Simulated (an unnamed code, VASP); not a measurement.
**MoH3: VASP beside the unnamed code**

File INCAR:

```
  ALGO = Normal
  EDIFF = 1E-6
  EDIFFG = -0.04
  ENCUT = 600
  GGA = PE
  IBRION = 2
  ISIF = 3
  ISMEAR = 0
  LASPH = True
  LCHARG = False
  LREAL = False
  LWAVE = False
  NELM = 100
  NSW = 90
  PREC = Accurate
  SIGMA = 0.1
```

KPOINTS

```
k-points
0
Gamma
  6 4 4
```

The input POSCAR:

```
MoH3
1.0
    2.6811719700      0.0000000000      0.0000000000
    0.0000000000      4.1682681000      0.0000000000
    0.0000000000      0.0000000000      4.5515902800
H Mo
3 1
Direct
    0.0000000000      0.0000000000      0.6687756200
    0.0000000000      0.5000000000      0.3256524500
    0.5000000000      0.5000000000      0.8378144500
    0.5000000000      0.0000000000      0.1677565000
```

Input for the unnamed code:

```yaml
crystal:
  lattice:
    - [2.68117197, 0.0, 0.0]
    - [0.0, 4.1682681, 0.0]
    - [0.0, 0.0, 4.55159028]
  atoms:
    - { symbol: H, position: [0.0, 0.0, 0.66877562] }
    - { symbol: H, position: [0.0, 0.5, 0.32565245] }
    - { symbol: H, position: [0.5, 0.5, 0.83781445] }
    - { symbol: Mo, position: [0.5, 0.0, 0.1677565] }
basis:
  ecutwfc: 420
kpoints:
  mp_grid: { grid: [6, 4, 4] }
hamiltonian:
  xc: pbe
scf:
  occupations: { method: gaussian, width: 0.1 }
  lower_state_search: "off"
output:
  forces: true
  stress: true
  eigenvalues: true
relax:
  adjacent_minimum: "off"
  f_tol: 0.04
  max_steps: 70
  cell: { stress_tol: 0.4 }
```

Change from the starting cell: species swapped into the Mg3Al type (Pmm2, No. 25).

Alike in both runs: task relaxation of cell and atoms; functional PBE; k mesh 6 × 4 × 4; occupations gaussian, width 0.1 eV; no spin polarisation.

```csv
,VASP,unnamed code
version,VASP 6.6.1,unnamed code
potentials or method,"VASP PAW PBE potentials, release 64 (H, Mo_sv)","scalar-relativistic, plane waves, PAW"
plane-wave cutoff (eV),600,420
valence electrons in the cell,17,17
```

|  | VASP | unnamed code | unnamed code less VASP |
| --- | --- | --- | --- |
| gap on the k mesh at the Fermi level, each at its own relaxed structure (eV) | none | none | - |
| relaxed volume (Å³/atom) | 6.14 | 6.12 | -0.014 |
| relaxed cell length with the largest relative difference (Å) | 2.942 | 2.931 | -0.0105 |
| energy change over the relaxation (meV/atom) | -1236 | -1240 | -3.6 |

A gap of «none» marks a metal or a gap that the smearing closes.

Caveats: the k mesh is coarse (spacing up to 0.39 Å⁻¹), so the values aren't converged; the volume moved by over 15 % (VASP).

How long it took:

- unnamed code: 62 s of wall time on 1 thread of an AMD EPYC (Zen 3), started by `dft run input.yaml --threads 1 --pin off --max-ram 2560MiB --backend cpu --events-out ev --progress --plain --runs-dir out`.

Each run was timed once on a host shared with other jobs, which can slow it. The unnamed code's time covers its whole relaxation, of 18 steps. The unnamed code was a development build.
